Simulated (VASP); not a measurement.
# ZnS: electron-phonon matrix elements along a path, 4 variants

ZnS, P6_3mc (no. 186), 4 atoms in the cell. LDA, electron-phonon matrix elements; PAW potentials Zn, S (LDA set).

| Variation | Matrix elements (ELPH_DECOMPOSE) | Coupling from Gamma to L, over all modes and the final bands (meV) | Coupling from Gamma to M, over all modes and the final bands (meV) | Coupling from Gamma to K, over all modes and the final bands (meV) | Coupling from Gamma to A, over all modes and the final bands (meV) | Final bands summed | Time (s) |
|---|---|---|---|---|---|---|---|
| highest valence state at Gamma | VDPR | 348 | 353 | 343 | 455 | 18 | 412 |
| lowest conduction state at Gamma | VDPR | 101 | 130 | 171 | 136 | 4 | 413 |
| highest valence state at Gamma, pseudo matrix elements | VDQ | 336 | 340 | 332 | 423 | 18 | 412 |
| lowest conduction state at Gamma, pseudo matrix elements | VDQ | 98 | 120 | 127 | 133 | 4 | 415 |

Limits: The force constants come from a small supercell; values that sum over different numbers of final bands can't be compared.

## Input of the first row

INCAR.step1:
```
SYSTEM = ZnS
PREC = Accurate ; ENCUT = 360
EDIFF = 1E-8 ; LREAL = .FALSE.
LASPH = .TRUE. ; LWAVE = .FALSE.
LCHARG = .FALSE. ; ALGO = Normal
NELM = 100 ; ISMEAR = 0
SIGMA = 0.01 ; EFERMI = MIDGAP
GGA = CA ; IBRION = 2
ISIF = 3 ; NSW = 60
EDIFFG = -0.001
```

INCAR.step2, as INCAR.step1 but for:
```
- IBRION = 2
- ISIF = 3
- NSW = 60
- EDIFFG = -0.001
+ LEPSILON = .TRUE.
```

INCAR.step3:
```
SYSTEM = ZnS
PREC = Accurate ; ENCUT = 360
EDIFF = 1E-7 ; LREAL = .FALSE.
LASPH = .TRUE. ; LWAVE = .FALSE.
LCHARG = .FALSE. ; ALGO = Normal
NELM = 100 ; ISMEAR = 0
SIGMA = 0.01 ; EFERMI = MIDGAP
GGA = CA ; IBRION = 6
NFREE = 2 ; POTIM = 0.015
NSW = 1 ; ELPH_POT_GENERATE = .TRUE.
ELPH_POT_LATTICE = 3.7376710237 0.0000000000 0.0000000000 -1.8688355118 3.2369180575 0.0000000000 0.0000000000 0.0000000000 6.1423243747 ; PHON_DIELECTRIC = 6.02872 0.00000 0.00000 0.00000 6.02872 0.00000 0.00000 0.00000 6.15279
PHON_BORN_CHARGES = 1.84471 0.00000 0.00000 0.00000 1.84471 0.00000 0.00000 0.00000 1.95178 1.84471 0.00000 0.00000 0.00000 1.84471 0.00000 0.00000 0.00000 1.95178 -1.84471 0.00000 0.00000 0.00000 -1.84471 0.00000 0.00000 0.00000 -1.95178 -1.84471 0.00000 0.00000 0.00000 -1.84471 0.00000 0.00000 0.00000 -1.95178 ; KPAR = 4
```

INCAR.step4:
```
SYSTEM = ZnS
PREC = Accurate ; ENCUT = 360
EDIFF = 1E-8 ; LREAL = .FALSE.
LASPH = .TRUE. ; LWAVE = .FALSE.
LCHARG = .FALSE. ; ALGO = Normal
NELM = 100 ; ISMEAR = 0
SIGMA = 0.01 ; EFERMI = MIDGAP
GGA = CA ; ELPH_RUN = .TRUE.
ELPH_DRIVER = MELS ; ELPH_DECOMPOSE = VDPR
ELPH_SELFEN_IKPT = 1 ; ELPH_SELFEN_BAND_START = 1
ELPH_SELFEN_BAND_STOP = 18 ; ELPH_NBANDS = 18
ELPH_IGNORE_IMAG_PHONONS = .TRUE.
```

KPOINTS.step1:
```
k-points
0
Gamma
  9 9 5
```

KPOINTS.step2:
```
k-points
0
Gamma
  10 10 6
```

KPOINTS.step3:
```
Automatic mesh
0
Gamma
  2 2 3
  0 0 0
```

KPOINTS.step4:
```
k-points
0
Gamma
  6 6 3
```

KPOINTS_ELPH:
```
path GMKGALHA,LM,KH
11
line-mode
reciprocal
 0.0000000000  0.0000000000  0.0000000000  G
 0.5000000000  0.0000000000  0.0000000000  M

 0.5000000000  0.0000000000  0.0000000000  M
 0.3333333333  0.3333333333  0.0000000000  K

 0.3333333333  0.3333333333  0.0000000000  K
 0.0000000000  0.0000000000  0.0000000000  G

 0.0000000000  0.0000000000  0.0000000000  G
[... 7 lines left out ...]

 0.3333333333  0.3333333333  0.5000000000  H
 0.0000000000  0.0000000000  0.5000000000  A

 0.5000000000  0.0000000000  0.5000000000  L
 0.5000000000  0.0000000000  0.0000000000  M

 0.3333333333  0.3333333333  0.0000000000  K
 0.3333333333  0.3333333333  0.5000000000  H
```

POSCAR.step1:
```
ZnS
1.0
    3.8110000000      0.0000000000      0.0000000000
   -1.9055000000      3.3004228138      0.0000000000
    0.0000000000      0.0000000000      6.2340000000
Zn S
2 2
Direct
    0.6666666667      0.3333333333      0.5000000000
    0.3333333333      0.6666666667      0.0000000000
    0.6666666667      0.3333333333      0.8850000000
    0.3333333333      0.6666666667      0.3850000000
```

POSCAR.step2:
```
Zn S
 1.0000000000000000
     3.7376710236655946    0.0000000000000000   -0.0000000000000000
    -1.8688355118327973    3.2369180574621934    0.0000000000000000
     0.0000000000000000    0.0000000000000000    6.1423243746806637
 Zn  S
   2   2
Direct
  0.6666666667000030  0.3333333332999970  0.5056016266951255
  0.3333333332999971  0.6666666667000031  0.0056016266951253
  0.6666666667000030  0.3333333332999970  0.8793983733048724
  0.3333333332999971  0.6666666667000031  0.3793983733048727
```

POSCAR.step3:
```
Zn S
 1.0000000000000000
     7.4753420473311891    0.0000000000000000    0.0000000000000000
    -3.7376710236655946    6.4738361149243868    0.0000000000000000
     0.0000000000000000    0.0000000000000000    6.1423243746806637
 Zn  S
   8   8
Direct
  0.3333333333500015  0.1666666666499985  0.5056016266951255
  0.3333333333500015  0.6666666666499985  0.5056016266951255
  0.8333333333500017  0.1666666666499985  0.5056016266951255
  0.8333333333500017  0.6666666666499985  0.5056016266951255
  0.1666666666499986  0.3333333333500015  0.0056016266951253
  0.1666666666499986  0.8333333333500016  0.0056016266951253
  0.6666666666499986  0.3333333333500015  0.0056016266951253
  0.6666666666499986  0.8333333333500016  0.0056016266951253
  0.3333333333500015  0.1666666666499985  0.8793983733048724
  0.3333333333500015  0.6666666666499985  0.8793983733048724
  0.8333333333500017  0.1666666666499985  0.8793983733048724
  0.8333333333500017  0.6666666666499985  0.8793983733048724
  0.1666666666499986  0.3333333333500015  0.3793983733048727
  0.1666666666499986  0.8333333333500016  0.3793983733048727
  0.6666666666499986  0.3333333333500015  0.3793983733048727
  0.6666666666499986  0.8333333333500016  0.3793983733048727
```

Commands (each step's output is kept before the next begins):
```
cat potpaw_LDA.64/Zn/POTCAR potpaw_LDA.64/S/POTCAR > POTCAR
cp INCAR.step1 INCAR
cp KPOINTS.step1 KPOINTS
cp POSCAR.step1 POSCAR
mpirun -np 4 vasp_std > vasp.out
cp CONTCAR POSCAR
cp INCAR.step2 INCAR
cp KPOINTS.step2 KPOINTS
cp POSCAR.step2 POSCAR
mpirun -np 4 vasp_std > vasp.out
cp INCAR.step3 INCAR
cp KPOINTS.step3 KPOINTS
cp POSCAR.step3 POSCAR
mpirun -np 4 vasp_std > vasp.out
cp CONTCAR_ELPH POSCAR
cp INCAR.step4 INCAR
cp KPOINTS.step4 KPOINTS
mpirun -np 4 vasp_std > vasp.out
```

Changes of the last row against the first:
```
(step 4)
- ELPH_DECOMPOSE = VDPR
- ELPH_SELFEN_BAND_STOP = 18
- ELPH_NBANDS = 18
+ ELPH_DECOMPOSE = VDQ
+ ELPH_SELFEN_BAND_STOP = 22
+ ELPH_NBANDS = 22
```

VASP 6.6.1 took 412 s on 4 cores (Intel Xeon 6975P-C (Granite Rapids)), a shared host.
